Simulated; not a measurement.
VO: frozen-core PAW against all-electron methods

```xyz
2
Lattice="0.0000 2.1227 2.1227 2.1227 0.0000 2.1227 2.1227 2.1227 0.0000" Properties=species:S:1:pos:R:3 pbc="T T T"
V     0.0000    0.0000    0.0000
O     2.1227    2.1227    2.1227
```

Atom numbers follow the list: V1, O2.

The structure comes from a relaxation in the same program, started in the rocksalt type, and has space group Fm-3m. Whether it is a known phase or the ground state wasn't checked.

Semilocal functionals without U often leave such compounds metallic or with too small a gap, and the real magnetic order may differ.

The magnetic state is the one reached from the start moments; no search over orders was made, so it needn't be the ground state.

Methods: DFT, PBE, PAW with the program's default frozen-core files, scalar-relativistic; DFT, PBE, all-electron PAW with datasets made for the crystal, scalar-relativistic; DFT, PBE, all-electron LAPW, scalar-relativistic.

For PAW: a Γ-centred 13×13×13 k mesh, Fermi–Dirac smearing of 0.03 eV, cutoff 420 eV, spin-polarised from start moments V1 1.5 μB. The crystal-made all-electron datasets (AE datasets) take a cutoff of 420 eV at this cell. LAPW targets a basis error of 0.5 meV/atom. The runs share mesh, smearing and spin set-up. Plane-wave (PAW) pressures include the program's estimate of the Pulay term.

Stress and pressure are positive in compression.

Levels count from the Fermi level.

```json
{"quantity": "pressure (GPa)", "PAW": "-0.03", "AE datasets": "0.08", "LAPW": "0.08"}
{"quantity": "moment of the cell (μB)", "PAW": "1.759", "AE datasets": "1.775", "LAPW": "1.775"}
{"quantity": "highest filled spin-up level at Γ (eV)", "PAW": "-0.528", "AE datasets": "-0.514", "LAPW": "-0.514"}
{"quantity": "highest filled spin-up level at W (eV)", "PAW": "-1.117", "AE datasets": "-1.123", "LAPW": "-1.123"}
{"quantity": "lowest empty spin-up level at W (eV)", "PAW": "0.427", "AE datasets": "0.419", "LAPW": "0.419"}
{"quantity": "highest filled spin-up level at L (eV)", "PAW": "-0.111", "AE datasets": "-0.114", "LAPW": "-0.114"}
{"quantity": "lowest empty spin-up level at L (eV)", "PAW": "2.836", "AE datasets": "2.854", "LAPW": "2.854"}
```

PAW's pressure differs from the LAPW value by -0.11 GPa. Datasets made for the crystal and LAPW share parts of one code, so their agreement isn't an independent check.

Run times: 3 timed runs behind this (inputs of 2 atoms) took 25 to 60 s of wall time each, on one thread (processor not recorded). The program was a development build.
